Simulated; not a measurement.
A MoS₂ bilayer, stacking AA' was relaxed with 3 functionals in a PAW code, cell and atoms free, the symmetry of the start kept (meshes: PBE-D3(BJ) 12×12×1, r2SCAN+rVV10 12×12×1, PBE-D4 12×12×1). Note: simulated data, non-magnetic, for a generated structure that need not be the stable one.

The PBE-D4 result:
```xyz
6
Lattice="3.1542 0.0000 0.0000 -1.5771 2.7317 0.0000 0.0000 0.0000 43.3800" Properties=species:S:1:pos:R:3 pbc="T T F"
Mo    0.0000    1.8211   10.9526
S     1.5771    0.9106   12.5170
S     1.5771    0.9106    9.3870
Mo    1.5771    0.9106   17.0474
S     0.0000    1.8211   18.6130
S     0.0000    1.8211   15.4830
```
Two periodic directions, a and b.

In-plane lattice: a = 3.154 Å, b = 3.154 Å, γ = 120.0°; thickness between the outer nuclei 9.23 Å. Mo has 6 S at 2.40 Å; S has 3 Mo at 2.40 Å.

(1) What lattice does r2SCAN+rVV10 give?

(2) How does the cell change with PBE-D3(BJ)?

Results:

(1) a = 3.172 Å; the area differs by +1.2 % from PBE-D4's. Around Mo lie 6 S at 2.40 Å; around S lie 3 Mo at 2.40 Å.

(2) a = 3.152 Å; the area differs by -0.2 % from PBE-D4's. Mo has 6 S at 2.40 Å; S has 3 Mo at 2.40 Å.

Wall-clock times with 6 atoms in the input: PBE band structure, 13 s; PBE-D4 relaxation, 38 s; PBE-D3(BJ) relaxation, 84 s; r2SCAN+rVV10 relaxation, 3.1 min. They ran on 4 threads of Arm Neoverse N1. Each time covers all that its run computed. The hosts were shared with other jobs. The program was a development build.
